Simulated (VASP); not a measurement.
Crystal: VS2.

```
V S
1.0
     0.00000    2.91206    2.91206
     2.91206    0.00000    2.91206
     2.91206    2.91206    0.00000
V S
1 2
Cartesian
  0.0000 0.0000 0.0000
  1.4560 1.4560 1.4560
  4.3681 4.3681 4.3681
```

The cell comes from a database or a generator and needn't be the stable form of this composition.

Base run:

| Quantity | Value |
| --- | --- |
| Program | VASP 6.6.1 |
| Functional | PBE |
| Potentials or basis | VASP PAW PBE potentials, release 64 (V_sv, S) |
| Cutoff | 520 eV |
| k mesh | 6 × 6 × 6 |
| Occupations | gaussian, width 0.05 eV |
| Spin | no spin polarisation |
| Hubbard terms | V d U = 4 eV |

Its results: band gap on the k mesh none (metal or under the smearing width); pressure 2.2 GPa.

The run is repeated on the same cell with these changes: spin from no spin polarisation to collinear spin, random start; further incar settings from ALGO = Normal; EDIFF = 1e-07 to ALGO = Normal; EDIFF = 1e-07; NBANDS = 24. What comes out?

Band gap on the k mesh none (metal or under the smearing width); pressure 8.9 GPa; net moment -2.17 μB per cell; site moments V -2.08; S +0.06 μB.

Caveats: U without spin polarisation on a metal has little footing (some runs).

Time and hardware: of two timed runs behind this (PBE+U single point; inputs of 3 atoms), the shorter took 24 s of wall time and the longer 49 s, on one MPI rank of Intel Xeon Platinum 8488C (Sapphire Rapids). Launch command: `mpirun -np 1 vasp_std > vasp.out`. The hosts were shared, so the times are rough.
